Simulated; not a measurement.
**Ga₄Bi₃P (ordering on zincblende): the band gap by level of theory**

All numbers come from an electronic-structure code. Non-magnetic throughout. Whether this structure exists isn't addressed.

Structure: Ga₄Bi₃P as one 8-atom ordering (P-43m) on the zincblende lattice, at its r2SCAN minimum. The symmetry is P-43m (No. 215, cubic); conventional cell a = 6.124 Å, 28.71 Å³ an atom. P has 4 Ga at 2.46 Å; Ga has 1 P at 2.46 Å and 3 Bi at 2.72 Å; Bi has 4 Ga at 2.72 Å.

```cif
data_structure
_symmetry_space_group_name_H-M 'P 1'
_symmetry_Int_Tables_number 1
_cell_length_a 6.1237
_cell_length_b 6.1237
_cell_length_c 6.1237
_cell_angle_alpha 90.000
_cell_angle_beta 90.000
_cell_angle_gamma 90.000
_cell_volume 229.64
loop_
_atom_site_label
_atom_site_type_symbol
_atom_site_fract_x
_atom_site_fract_y
_atom_site_fract_z
_atom_site_occupancy
P1 P 0.00000 0.00000 0.00000 1
Ga1 Ga 0.76836 0.76836 0.76836 1
Bi1 Bi 0.50000 0.50000 0.00000 1
Ga2 Ga 0.23164 0.23164 0.76836 1
Bi2 Bi 0.50000 0.00000 0.50000 1
Ga3 Ga 0.23164 0.76836 0.23164 1
Bi3 Bi 0.00000 0.50000 0.50000 1
Ga4 Ga 0.76836 0.23164 0.23164 1
```

Gaps on the r2SCAN cell, each the least over its mesh and the special points:
```tsv
level	k mesh	gap (eV)	kind	edges	least direct gap (eV)
PBE	4×4×4	none (overlap 0.39)	–	–	–
PBE+SOC	4×4×4	none (overlap 0.78)	–	–	–
r2SCAN	4×4×4	none (overlap 0.16)	–	–	–
```
All runs use a smearing of 0.02 eV.
Wave cutoffs: 420 eV, 500 eV (r2SCAN).

r2SCAN gives no gap: the lowest nominally empty band dips 0.16 eV below the top of the last filled one (its bottom at R, the top at Γ), so the cell is a metal or semimetal at this level. With PBE+SOC the bands overlap by 0.78 eV (counted from 1, band 102 peaks at Γ and band 103 bottoms out at R): no gap.

No level opens a gap, but no hybrid is among them, and semilocal functionals can close a real gap.

Only the levels marked +SOC include spin-orbit coupling.

Cost: 5 timed runs behind this (inputs of 8 atoms) took 4.4 to 35 s of wall time each (median 17 s), on 2 threads of AMD EPYC 7R13 (Zen 3), plus one NVIDIA H100 GPU for one of the runs. Among them: r2SCAN single point, 10 s on 2 threads; PBE band structure, 17 s on 2 threads; PBE relaxation, 18 s on 2 threads; r2SCAN relaxation, 35 s on 2 threads. The times give a sense of scale, and aren't a controlled comparison. The hosts were shared, so the times are rough. The program was a development build.
